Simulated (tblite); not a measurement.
# LaN with GFN1-xTB from a Python script

These are simulated results from tblite 0.8.0, not measurements. The cell was built from a prototype and was relaxed with r2SCAN in plane waves (unnamed code). Not every such cell is a known phase. All runs are without spin polarisation.

It is cubic, Pm-3m (No. 221); a = 3.166 Å in the conventional setting, 15.87 Å³ an atom. La has 8 N at 2.74 Å; N has 8 La at 2.74 Å.

tblite solves periodic systems at the zone centre alone, so the script builds a cluster of 3×3×3 conventional cells (54 atoms), which folds in a coarse mesh of k points.

The script, run.py:

```python
import json
from ase import Atoms
from ase.build import make_supercell
from ase.units import Bohr, GPa, Hartree
from tblite.interface import Calculator

atoms = Atoms(['La', 'N'],
              cell=[[3.16611528, 0.0, 0.0], [0.0, 3.16611528, 0.0], [0.0, 0.0, 3.16611528]],
              scaled_positions=[[0.0, 0.0, 0.0], [0.5, 0.5, 0.5]],
              pbc=True)
cluster = make_supercell(atoms, [[3, 0, 0], [0, 3, 0], [0, 0, 3]])
calc = Calculator('GFN1-xTB', cluster.numbers, cluster.positions / Bohr, lattice=cluster.cell[:] / Bohr, periodic=cluster.pbc)
calc.set('temperature', 0.02 / Hartree)
calc.set('max-iter', 150)
res = calc.singlepoint()
levels = res.get('orbital-energies') * Hartree
nv = round(res.get('orbital-occupations').sum() / 2)
cells = len(cluster) // len(atoms)
out = {'energy_per_cell': res.get('energy') * Hartree / cells, 'homo': levels[nv - 1], 'lumo': levels[nv],
       'stress': (-res.get('virial') * Hartree / cluster.get_volume() / GPa).tolist(), 'charges': res.get('charges')[:len(atoms)].tolist(), 'electrons': 2 * nv / cells}
json.dump(out, open('results.json', 'w'))
for key, value in out.items():
    print(key, value)
```

Command: `python run.py`. It took 7.2 s on 1 thread of Arm Neoverse V1, with other jobs on the host, peak memory 0.11 GiB.

What it printed:

```
------------------------------------------------------------
  cycle        total energy    energy error   density error
------------------------------------------------------------
      1     -61.70458374898  -6.1226607E+01   1.6079769E+00
      2      47.05276804742   1.0875735E+02   3.0912450E+00
      3     -85.71210199309  -1.3276487E+02   1.0129052E+00
      4     -93.34715783037  -7.6350558E+00   7.3010757E-01
      5     -113.2531226965  -1.9905965E+01   1.2560746E+00
      6     -96.85329906265   1.6399824E+01   8.5356826E-01
      7     -164.4805404754  -6.7627241E+01   1.3985287E+00
      8     -102.4399014506   6.2040639E+01   9.5962395E-01
      9     -160.1576880445  -5.7717787E+01   1.7961303E+00
     10     -201.4055300177  -4.1247842E+01   1.9411152E+00
     11     -141.8017276070   5.9603802E+01   1.4664383E+00
     12     -136.6942143631   5.1075132E+00   1.3699431E+00
     13     -131.4999416746   5.1942727E+00   1.3254250E+00
     14     -115.6343715788   1.5865570E+01   1.2460603E+00
     15     -141.1085902693  -2.5474219E+01   1.2296591E+00
     16     -143.5155351370  -2.4069449E+00   1.2484429E+00
     17     -126.2057390946   1.7309796E+01   8.9029153E-01
     18     -93.85208829144   3.2353651E+01   5.7029499E-01
     19     -108.1240900234  -1.4272002E+01   7.9780285E-01
     20     -145.6781517370  -3.7554062E+01   1.4857139E+00
     21     -132.1011283122   1.3577023E+01   1.3813966E+00
     22     -133.7674100990  -1.6662818E+00   1.3796121E+00
     23     -134.2137343730  -4.4632427E-01   1.3804819E+00
     24     -170.9975801248  -3.6783846E+01   1.5322464E+00
     25     -148.6663467416   2.2331233E+01   1.3177137E+00
     26     -149.5456383854  -8.7929164E-01   1.2762273E+00
     27     -176.3640289084  -2.6818391E+01   1.5632712E+00
     28     -142.6696384436   3.3694390E+01   1.3469339E+00
     29     -146.7301599671  -4.0605215E+00   1.3203245E+00
     30     -142.1954299079   4.5347301E+00   1.3318955E+00
     31     -148.9749460906  -6.7795162E+00   1.3637894E+00
     32     -140.8805663647   8.0943797E+00   1.2682744E+00
     33     -127.1925563914   1.3688010E+01   1.1850176E+00
     34     -155.3981709614  -2.8205615E+01   1.4174684E+00
     35     -167.4474616475  -1.2049291E+01   1.5211413E+00
     36     -168.5606540235  -1.1131924E+00   1.4987097E+00
     37     -154.6178664731   1.3942788E+01   1.3836812E+00
     38     -125.1190791547   2.9498787E+01   1.1122683E+00
     39     -125.2328133872  -1.1373423E-01   1.1102094E+00
     40     -111.5417064672   1.3691107E+01   9.8603214E-01
     41     -125.7405082535  -1.4198802E+01   1.2219164E+00
     42     -131.2453710416  -5.5048628E+00   1.2359161E+00
     43     -130.9803388002   2.6503224E-01   1.1764996E+00
     44     -127.1964772232   3.7838616E+00   9.5723118E-01
     45     -124.8421576215   2.3543196E+00   8.3268348E-01
     46     -125.5975994305  -7.5544181E-01   9.5651084E-01
     47     -116.8167463984   8.7808530E+00   8.2775911E-01
     48     -107.2468303243   9.5699161E+00   9.5005084E-01
     49     -117.9080716935  -1.0661241E+01   1.1748402E+00
     50     -125.1587991269  -7.2507274E+00   1.2875454E+00
[... 5 lines left out ...]
     56     -106.4475362538   4.8488920E-01   6.3986679E-01
     57     -106.6617042627  -2.1416801E-01   6.4639109E-01
     58     -102.8157732086   3.8459311E+00   5.0025774E-01
     59     -104.6833205271  -1.8675473E+00   5.8859907E-01
     60     -113.7162114007  -9.0328909E+00   8.8456056E-01
     61     -116.4941425185  -2.7779311E+00   9.4117625E-01
     62     -119.3833514180  -2.8892089E+00   1.0612555E+00
     63     -120.6066475847  -1.2232962E+00   1.0758143E+00
     64     -119.1704229797   1.4362246E+00   1.0838177E+00
     65     -113.5615582665   5.6088647E+00   9.8734361E-01
     66     -116.6075604860  -3.0460022E+00   8.7315988E-01
     67     -123.8532253309  -7.2456648E+00   9.9160345E-01
     68     -120.5568343872   3.2963909E+00   1.0032008E+00
     69     -118.5002176651   2.0566167E+00   9.8975727E-01
     70     -117.7510508150   7.4916685E-01   9.7574824E-01
     71     -116.0919812624   1.6590696E+00   9.4880775E-01
     72     -109.0379510247   7.0540302E+00   7.8702233E-01
     73     -103.7521193987   5.2858316E+00   7.2644003E-01
     74     -103.3620649878   3.9005441E-01   5.9918673E-01
     75     -103.2013086112   1.6075638E-01   6.7469038E-01
     76     -103.1650531776   3.6255434E-02   6.4261962E-01
     77     -102.3883972493   7.7665593E-01   6.4192953E-01
     78     -102.3270747917   6.1322458E-02   4.1579990E-01
     79     -100.8748550268   1.4522198E+00   6.3809927E-01
     80     -102.7372985807  -1.8624436E+00   5.8666820E-01
     81     -102.6310146628   1.0628392E-01   4.6748346E-01
     82     -101.8816647229   7.4934994E-01   4.8641658E-01
     83     -101.2081828183   6.7348190E-01   5.6131511E-01
     84     -102.0346824813  -8.2649966E-01   5.3215463E-01
     85     -102.1337682767  -9.9085795E-02   4.6589277E-01
     86     -102.5172588802  -3.8349060E-01   3.9969446E-01
     87     -102.3398358445   1.7742304E-01   4.3272246E-01
     88     -103.4860284005  -1.1461926E+00   3.0230410E-01
     89     -103.3860142137   1.0001419E-01   2.8636265E-01
     90     -103.1013813182   2.8463290E-01   3.3673671E-01
     91     -103.4338089086  -3.3242759E-01   3.0574698E-01
     92     -103.4542312333  -2.0422325E-02   2.9943450E-01
     93     -103.5074570500  -5.3225817E-02   2.8421510E-01
     94     -103.5367975397  -2.9340490E-02   2.8495432E-01
     95     -103.5339054510   2.8920886E-03   2.8543120E-01
     96     -103.5455731576  -1.1667707E-02   2.8477292E-01
     97     -103.7539283694  -2.0835521E-01   2.5793842E-01
     98     -103.8319247105  -7.7996341E-02   2.4783584E-01
     99     -103.8327067166  -7.8200608E-04   2.4701156E-01
    100     -103.8987928645  -6.6086148E-02   2.4843113E-01
    101     -103.9085359510  -9.7430866E-03   2.4878113E-01
    102     -103.9836639278  -7.5127977E-02   2.3833776E-01
    103     -103.9602360701   2.3427858E-02   2.6109843E-01
    104     -104.1106069953  -1.5037093E-01   2.3595339E-01
    105     -104.0147698742   9.5837121E-02   2.6405975E-01
    106     -104.2994973273  -2.8472745E-01   2.1714631E-01
    107     -104.4489119784  -1.4941465E-01   1.9412274E-01
    108     -104.2906719739   1.5824000E-01   2.1919249E-01
    109     -104.5161172898  -2.2544532E-01   1.8268314E-01
    110     -104.6239014026  -1.0778411E-01   1.5607913E-01
    111     -104.6958906281  -7.1989225E-02   1.4735802E-01
    112     -104.7785961423  -8.2705514E-02   1.2410027E-01
    113     -104.8352605855  -5.6664443E-02   1.1631713E-01
    114     -104.8673271167  -3.2066531E-02   1.1316791E-01
    115     -104.9057337692  -3.8406652E-02   1.0188121E-01
    116     -104.9659086890  -6.0174920E-02   8.3745594E-02
    117     -105.0140934369  -4.8184748E-02   6.6789627E-02
    118     -105.0425242554  -2.8430819E-02   5.6076444E-02
    119     -105.0638035371  -2.1279282E-02   4.1578207E-02
    120     -105.0780571929  -1.4253656E-02   3.1217373E-02
    121     -105.0803576416  -2.3004487E-03   2.8870899E-02
    122     -105.0855056993  -5.1480577E-03   2.4305214E-02
    123     -105.0881682116  -2.6625123E-03   2.1902539E-02
    124     -105.0895292320  -1.3610205E-03   2.0279166E-02
    125     -105.0914829403  -1.9537082E-03   1.8347237E-02
    126     -105.0923032140  -8.2027376E-04   1.7192573E-02
    127     -105.0933109582  -1.0077442E-03   1.5877117E-02
    128     -105.0941041153  -7.9315708E-04   1.4652741E-02
    129     -105.0952068152  -1.1027000E-03   1.2774293E-02
    130     -105.0960218222  -8.1500694E-04   1.0863664E-02
    131     -105.0967394179  -7.1759577E-04   8.7140182E-03
    132     -105.0970673843  -3.2796640E-04   7.5351275E-03
    133     -105.0972313575  -1.6397311E-04   6.7279381E-03
    134     -105.0975396383  -3.0828083E-04   5.5087246E-03
    135     -105.0977105293  -1.7089105E-04   4.5746422E-03
    136     -105.0979275244  -2.1699506E-04   3.1926248E-03
    137     -105.0980158238  -8.8299355E-05   2.3468229E-03
    138     -105.0980626229  -4.6799113E-05   1.7956365E-03
    139     -105.0980824145  -1.9791673E-05   1.4713901E-03
    140     -105.0981029321  -2.0517513E-05   1.1166252E-03
    141     -105.0981111880  -8.2559058E-06   9.0450410E-04
    142     -105.0981191839  -7.9959096E-06   6.6106939E-04
    143     -105.0981220971  -2.9132469E-06   5.2690416E-04
    144     -105.0981248273  -2.7301434E-06   3.8016582E-04
    145     -105.0981257219  -8.9467103E-07   3.1037597E-04
    146     -105.0981267853  -1.0633567E-06   2.1790863E-04
    147     -105.0981270868  -3.0146941E-07   1.7997694E-04
    148     -105.0981274630  -3.7623917E-07   1.2371317E-04
    149     -105.0981276598  -1.9685112E-07   7.6144349E-05
    150     -105.0981277381  -7.8275832E-08   4.8832826E-05
------------------------------------------------------------

 total:                                   6.420 sec
tblite.exceptions.TBLiteRuntimeError: SCF not converged in 150 cycles
```

The self-consistent cycle didn't converge within its limit, so this run gives no property of the crystal.

xTB was fitted mostly to molecules, and a small cluster samples few k points, so gaps, pressures and kinks along a curve can be far from a solid's.

The runs are scalar-relativistic, without spin-orbit coupling.
